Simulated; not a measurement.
This guess for SiC is about to be relaxed.

```cif
data_structure
_symmetry_space_group_name_H-M 'P6_422'
_symmetry_Int_Tables_number 181
_cell_length_a 2.9202
_cell_length_b 2.9202
_cell_length_c 6.5642
_cell_angle_alpha 90.000
_cell_angle_beta 90.000
_cell_angle_gamma 120.000
_cell_volume 48.48
loop_
_atom_site_label
_atom_site_type_symbol
_atom_site_symmetry_multiplicity
_atom_site_Wyckoff_symbol
_atom_site_fract_x
_atom_site_fract_y
_atom_site_fract_z
_atom_site_occupancy
Si1 Si 3 c 0.00000 0.50000 0.33333 1
C1 C 3 d 0.50000 0.50000 0.16667 1
```

Level of theory: DFT PBE, scalar-relativistic, plane waves, PAW. Cutoff 420 eV, Gaussian smearing, Γ-centred meshes. Cell and atoms relax first on a coarse mesh and then on a converged one. In between, the cell is made exact in the group found at 0.06 Å. The steps can't lower the symmetry of their start. No spin polarisation.

A guess keeps its type if space group and coordination stay and the shape of the cell changes little (axis ratios within about 15 %, angles within 6°); the volume may change.

Problem. Does this structure survive the relaxation?

Solution. It keeps its type. The symmetry stays P6_422 (No. 181). The volume per atom grows by 20.1 %, from 8.1 to 9.7 Å³. The shortest distance goes from 1.82 Å (Si–C) to 1.94 Å (Si–C). The ratio c/a of the conventional cell changes by a factor of 1.02. Counting neighbours within 15 % of an atom's shortest distance, the start has C 4, Si 4 and the end C 4, Si 4.

The last run used a 12×12×4 mesh (in the run's order of axes) for its 6-atom cell and Gaussian smearing of 0.02 eV. A later test with randomly moved atoms came back to the same energy, though modes that don't fit the test's cell weren't probed. Another cell of SiC relaxed alike, in Cmmm, lies 37 meV/atom lower, so this cell isn't the stable form at this level.

Wall times, where recorded: PBE single point (6 atoms), 6 s; PBE cell relaxation (3 runs, 4 to 6 atoms), 46 s to 3.5 min each. They ran on one thread of Intel Xeon at 2.5 GHz (Skylake/Cascade Lake). Launch command: `dft run input.yaml --threads 1 --pin off --max-ram 2560MiB --backend cpu --events-out ev --progress --plain --runs-dir out`. The times give a sense of scale, and aren't a controlled comparison. The hosts were shared, so the times are rough. The program was a development build.
